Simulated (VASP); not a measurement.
# MoS₂: partial densities of the band edges

MoS₂, P6_3/mmc (no. 194), 6 atoms in the cell. PBE, partial densities of the band edges; PAW potentials Mo_sv, S (PBE set).

## Input

INCAR.step1:
```
SYSTEM = MoS2
PREC = Accurate ; ENCUT = 750
EDIFF = 1E-7 ; ISMEAR = 0
SIGMA = 0.02 ; LASPH = .True.
LREAL = .False. ; ALGO = Normal
NELM = 120 ; LWAVE = .True.
LCHARG = .False. ; NBANDS = 35
KPAR = 4 ; GGA = PE
LMAXMIX = 4 ; ISYM = -1
```

INCAR.step2, as INCAR.step1 but for:
```
- LWAVE = .True.
- KPAR = 4
+ ISTART = 1
+ LWAVE = .False.
+ LPARD = .True.
+ IBAND = 26
+ KPUSE = 1
```

INCAR.step3, as INCAR.step2 but for:
```
- IBAND = 26
- KPUSE = 1
+ IBAND = 27
+ KPUSE = 11
```

INCAR.step4, as INCAR.step3 but for:
```
- IBAND = 27
- KPUSE = 11
+ NBMOD = -2
+ EINT = 6.4839 7.4849
```

INCAR.step5, as INCAR.step4 but for:
```
- NBMOD = -2
- EINT = 6.4839 7.4849
+ IBAND = 26 27
+ LSEPB = .True.
```

KPOINTS:
```
Automatic mesh
0
Gamma
  8 8 2
  0 0 0
```

POSCAR:
```
MoS2
1.0
    3.1690000000      0.0000000000      0.0000000000
   -1.5845000000      2.7444345046      0.0000000000
    0.0000000000      0.0000000000     12.3240000000
Mo S
2 4
Direct
    0.6666666667      0.3333333333      0.7500000000
    0.3333333333      0.6666666667      0.2500000000
    0.6666666667      0.3333333333      0.3770000000
    0.3333333333      0.6666666667      0.8770000000
    0.6666666667      0.3333333333      0.1230000000
    0.3333333333      0.6666666667      0.6230000000
```

Commands (each step's output is kept before the next begins):
```
cat potpaw_PBE.64/Mo_sv/POTCAR potpaw_PBE.64/S/POTCAR > POTCAR
cp INCAR.step1 INCAR
mpirun -np 4 vasp_std > vasp.out
cp INCAR.step2 INCAR
mpirun -np 1 vasp_std > vasp.out
mv PARCHG PARCHG.valence_top
cp INCAR.step3 INCAR
mpirun -np 1 vasp_std > vasp.out
mv PARCHG PARCHG.conduction_bottom
cp INCAR.step4 INCAR
mpirun -np 1 vasp_std > vasp.out
mv PARCHG PARCHG.top_1_eV_of_the_valence_band
cp INCAR.step5 INCAR
mpirun -np 1 vasp_std > vasp.out
```

## Result

- Evenness of the valence-top density ((∫n)²/(V∫n²)): 0.153
- Evenness of the conduction-bottom density ((∫n)²/(V∫n²)): 0.212

Partial densities: electrons in the cell, share (%) of each element's nearest-atom cells, and how evenly the density fills the cell ((∫n)² over volume times ∫n²; 100 for an even density):

| Density of | Electrons | Mo | S | Evenness (%) |
|---|---|---|---|---|
| valence top | 2.000 | 58.8 | 41.2 | 15.3 |
| conduction bottom | 2.000 | 57.9 | 42.1 | 21.2 |
| top 1 eV of the valence band | 0.703 | 64.0 | 35.9 | 26.6 |

Density midway between the nearest atoms of each pair of elements (e/Å³):

| Density of | Bond | Bond | Bond |
|---|---|---|---|
| valence top | Mo-S (2.41 Å): 0.0180 | S-S (3.13 Å): 0.0003 | Mo-Mo (3.17 Å): 0.0060 |
| conduction bottom | Mo-S (2.41 Å): 0.0064 | S-S (3.13 Å): 0.0079 | Mo-Mo (3.17 Å): 0.0068 |
| top 1 eV of the valence band | Mo-S (2.41 Å): 0.0078 | S-S (3.13 Å): 0.0001 | Mo-Mo (3.17 Å): 0.0064 |

VASP 6.6.1 took 142 s on 4 cores (Intel Xeon 6975P-C (Granite Rapids)), a shared host.
